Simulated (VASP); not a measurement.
# Ni: convergence, self-consistent run

Ni, I4/mmm (no. 139), 1 atom in the cell. LAK; PAW potentials Ni (PBE set). VASP 6.6.1.

Wanted: energy within 10 meV/atom; site moments within 0.1 μB.

What the run is for: energy.

POSCAR:
```
Ni
1.0
    0.0000000000      1.7375729330      1.7201972037
    1.7375729330      0.0000000000      1.7201972037
    1.7375729330      1.7375729330      0.0000000000
Ni
1
Direct
    0.0000000000      0.0000000000      0.0000000000
```

The series start from Plane-wave cutoff (eV): 350; Smearing width (eV): 0.07; k-point mesh: 18 × 18 × 18; Precision mode (PREC): Accurate; Aspherical gradient terms in the spheres (LASPH): yes; Highest l that the mixer handles (LMAXMIX): 4. Each series keeps the choices made before it, and each single choice may use up half of a tolerance.

## Plane-wave cutoff (eV)

| Plane-wave cutoff (eV) | Energy less reference (meV/atom) | Site moments, largest deviation (μB) | SCF iterations |
|---|---|---|---|
| 220 | 219 | 0.03 | 20 |
| 270 | 33 | 0.00 | 19 |
| 310 | 18 | 0.00 | 19 |
| 350 | 20 | 0.00 | 19 |
| 400 | 16 | 0.00 | 19 |
| 470 | 8 | 0.00 | 19 |
| 570 | 4 | 0.00 | 20 |
| 680 (reference) | 0 | 0.00 | 19 |

## Smearing width (eV)

| Smearing width (eV) | Energy less reference (meV/atom) | Site moments, largest deviation (μB) | SCF iterations | Time (s) |
|---|---|---|---|---|
| 0.3 | 1 | 0.01 | 20 | 275 |
| 0.2 | 0 | 0.00 | 20 | 283 |
| 0.15 | 0 | 0.00 | 20 | 260 |
| 0.1 | 0 | 0.00 | 20 | 272 |
| 0.07 | 0 | 0.00 | 20 | 262 |
| 0.04 (reference) | 0 | 0.00 | 20 | 260 |

These runs use the 18 × 18 × 18 mesh, and narrower widths need denser meshes.

## k-point mesh

| k-point mesh | Energy less reference (meV/atom) | Site moments, largest deviation (μB) | SCF iterations | Time (s) |
|---|---|---|---|---|
| 6 × 6 × 6 | -11 | 0.13 | 20 | 34 |
| 7 × 7 × 7 | -16 | 0.09 | 20 | 40 |
| 9 × 9 × 9 | 1 | 0.06 | 20 | 55 |
| 12 × 12 × 12 | -4 | 0.01 | 20 | 107 |
| 15 × 15 × 15 | 1 | 0.00 | 20 | 175 |
| 18 × 18 × 18 | -1 | 0.00 | 20 | 275 |
| 21 × 21 × 21 | 0 | 0.00 | 20 | 398 |
| 26 × 26 × 26 (reference) | 0 | 0.00 | 20 | 738 |

## Precision mode (PREC)

| Precision mode (PREC) | Energy less reference (meV/atom) | Site moments, largest deviation (μB) | SCF iterations | Time (s) |
|---|---|---|---|---|
| SingleN | -42 | 0.01 | 20 | 37 |
| Normal | 0 | 0.00 | 20 | 34 |
| Accurate (reference) | 0 | 0.00 | 20 | 107 |

## Aspherical gradient terms in the spheres (LASPH)

| Aspherical gradient terms in the spheres (LASPH) | Energy less reference (meV/atom) | Site moments, largest deviation (μB) | SCF iterations | Time (s) |
|---|---|---|---|---|
| yes | 0 | 0.00 | 20 | 34 |
| no | 56 | 0.01 | 20 | 23 |

## Highest l that the mixer handles (LMAXMIX)

| Highest l that the mixer handles (LMAXMIX) | Energy less reference (meV/atom) | Site moments, largest deviation (μB) | SCF iterations | Time (s) |
|---|---|---|---|---|
| 4 | 0 | 0.00 | 20 | 34 |
| 2 | 0 | 0.00 | 19 | 31 |
| 6 | 0 | 0.00 | 20 | 41 |

## Question

The rows run from the loosest to the tightest (no order: aspherical gradient terms in the spheres, highest l that the mixer handles). For each series: choose the loosest value from which every tighter one stays within half of the tolerance; where there is no order, keep the first row unless others stay within half of the tolerance and take at least 30 % less time, and then take the fastest.

## Answer

- Plane-wave cutoff (eV): 570
- Smearing width (eV): 0.3
- k-point mesh: 12 × 12 × 12
- Precision mode (PREC): Normal
- Aspherical gradient terms in the spheres (LASPH): yes
- Highest l that the mixer handles (LMAXMIX): 4

## All choices together

| Input | Energy less reference (meV/atom) | Site moments, largest deviation (μB) |
|---|---|---|
| the program's defaults (naive) | 80 | 0.06 |
| chosen settings | 1 | 0.03 |
| reference settings throughout | 0 | 0.00 |

The tolerance is met.

Values of the reference run: Site moments: 0.812 μB.

## The input

INCAR:
```
METAGGA = LAK
ISPIN = 2
MAGMOM = 1
LORBIT = 11
ISMEAR = 0
SIGMA = 0.3
LWAVE = F
LCHARG = F
ISIF = 2
PREC = Normal
LASPH = T
LREAL = F
ALGO = Normal
EDIFF = 1E-6
NELM = 200
GGA_COMPAT = F
ENCUT = 570
LMAXMIX = 4
LMIXTAU = T
KPAR = 2
```

KPOINTS:
```
Automatic mesh
0
Gamma
  12 12 12
  0 0 0
```

Commands:
```
cat potpaw_PBE.64/Ni/POTCAR > POTCAR
mpirun -np 2 vasp_std > vasp.out
```

The chosen input took VASP 6.6.1 34 s on 2 cores (Intel Xeon 6975P-C (Granite Rapids)), a shared host.

## An input that fails: tetrahedra on too few k points

VASP's message: IBZKPT: tetrahedron method fails for NKPT<4. NKPT = 1.

k mesh: 18 × 18 × 18 becomes 1 × 1 × 1.

Changes against the starting input:
```
- ISMEAR = 0
- NELM = 200
- KPAR = 2
+ ISMEAR = -5
+ NELM = 78
```
